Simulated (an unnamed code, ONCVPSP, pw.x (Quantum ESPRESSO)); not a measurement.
Pa: does the ONCV potential hold in the solid?

ONCVPSP 4.0.1 input, shortened (lines: element, Z, core and valence counts, functional; n l f; lmax; l rc ep ncon nbas qcut; lloc lpopt rc5 dvloc0; l nproj debl; icmod fcfact rcfact), PBE, scalar-relativistic:

```
  Pa 91.00   13    5        4      upf
    1    0    2.00
    2    0    2.00
    2    1    6.00
    3    0    2.00
    3    1    6.00
    3    2   10.00
    4    0    2.00
    4    1    6.00
    4    2   10.00
    4    3   14.00
    5    0    2.00
    5    1    6.00
    5    2   10.00
    5    3    2.00
    6    0    2.00
    6    1    6.00
    6    2    1.00
    7    0    2.00
    3
    0    2.90    0.00    4    8    4.10
    1    2.90    0.00    4    8    5.10
    2    4.00    0.00    4    8    4.50
    3    2.05    0.00    5   10    9.20
    4    3    1.80   -1.00
    0    2    0.70
    1    2    2.60
    2    1    1.10
    3    2    1.00
    1    0.60    0.00
```

Crystal test: fcc Pa in pw.x 7.5, no spin, 12³ k-points, Fermi–Dirac smearing 0.01 Ry, cutoffs 85/340 Ry. The reference is all-electron LAPW (unnamed code) with the same functional, mesh and smearing; V0 and B0 come from Birch–Murnaghan fits to the pressures at five volumes. Errors are pseudo minus all-electron; Δ is the rms difference of the E(V) curves that follow from these fits, minima aligned, over ±6 % about the mean V0. Mesh and smearing are coarse, so the numbers serve the comparison and aren't converged zero-temperature values; the lattice is a test structure that the element need not adopt.

```tsv
V (Å³/atom)	P all-electron (GPa)	P pseudo (GPa)
23.947	6.09	6.22
24.577	3.20	3.35
25.207	0.66	0.80
25.837	-1.58	-1.44
26.467	-3.55	-3.43
```

All-electron: a0 = 4.665 Å (V0 = 25.38 Å³/atom), B0 = 92.7 GPa.

Pseudopotential: mean pressure error (GPa): +0.14; a0 (Å): 4.668; a0 error (%): +0.05; B0 error (%): -0.4; Δ (meV/atom): 0.8. The largest radius (4.00 bohr) exceeds half the bond length (3.11 bohr), so the spheres overlap, which is one possible source of error among others. The generator flags a localised state at positive energy (s at 42 eV). Atomic configuration tests: 1 of 4 tests not solved or not reliable.

Problem. At the middle volume, how do free energy and pressure move when the wave cutoff is lowered (ecutrho kept at four times it)?

Solution.

```
cutoff (Ry)  shift of F (meV/atom)  shift of P (GPa)
         38                +2075.8            -24.67
         51                 +382.8            -13.67
         68                   +9.3             -0.78
```

The run at the middle volume (72 k-points, 11 iterations) took about 24 s on one core of a shared host (Intel(R) Xeon(R) 6975P-C, 192 threads, 1512 GiB, load 41).
